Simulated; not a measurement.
Theory: DFT PBE, scalar-relativistic, plane waves, PAW. Settings: cutoff 420 eV, Γ-centred meshes spaced at most about 0.3 Å⁻¹, and about 0.25 Å⁻¹ or finer for metals (2π included), Gaussian smearing. No spin polarisation in the final relaxations.

Temperature and zero-point effects are left out. All come from trial cells, and lower structures may exist.

Task: Order these relaxed structures of AlGa₂ by energy, lowest first, with the energy over the lowest of them.
A.

```
Al Ga
1.0
     4.76751    0.00000    0.00000
    -2.38376    4.12879    0.00000
     0.00000    0.00000    2.77418
Al Ga
1 2
Direct
  0.00000 0.00000 0.00000
  0.33333 0.66667 0.50000
  0.66667 0.33333 0.50000
```

B.

```
Al Ga
1.0
     2.84217    0.00000    0.00000
    -1.42108    2.46139    0.00000
     0.00000    0.00000    8.17123
Al Ga
1 2
Direct
  0.00000 0.00000 0.00000
  0.00000 0.00000 0.33422
  0.00000 0.00000 0.66578
```

C.

```
Al Ga
1.0
     2.94595    0.00000    0.00000
    -1.47298    2.55127    0.00000
     0.00000    0.00000   14.29949
Al Ga
2 4
Direct
  0.00000 0.00000 0.00000
  0.00000 0.00000 0.50000
  0.33333 0.66667 0.84242
  0.33333 0.66667 0.65758
  0.66667 0.33333 0.15758
  0.66667 0.33333 0.34242
```

D.

```
Al Ga
1.0
     2.98298    0.00000    0.00000
    -1.49149    2.58334    0.00000
     0.00000    0.00000   14.09335
Al Ga
2 4
Direct
  0.66667 0.33333 0.33579
  0.66667 0.33333 0.66421
  0.00000 0.00000 0.82785
  0.66667 0.33333 0.00000
  0.00000 0.00000 0.17215
  0.00000 0.00000 0.50000
```

Result: C (0 meV/atom), D (36 meV/atom), A (73 meV/atom), B (93 meV/atom). Forms: C P6_3/mmc; D Al and Ga ordered on hcp sites, P-6m2; A P6/mmm; B P6/mmm. Counting all near atoms (those within 1.25 times the shortest distance at each site; a plus sign parts nearer from farther groups): C has Al 12, Ga 10; D has Al 12, Ga 12; A has Al 2+12, Ga 5+6; B has Al 8, Ga 8.

Cells relaxed within their symmetry can be saddle points. Some structure types and database cells were kept out of the candidates from the start, so a known form may be missing.

Run times: 4 of the runs behind this (PBE cell relaxation; inputs of 3 to 6 atoms) took 30 s to 3.7 min of wall time each, on one thread of AMD EPYC 7R43 (Zen 3). Launch command: `dft run input.yaml --threads 1 --pin off --max-ram 2560MiB --backend cpu --events-out ev --progress --plain --runs-dir out`. The hosts were shared with other jobs. The program was a development build.
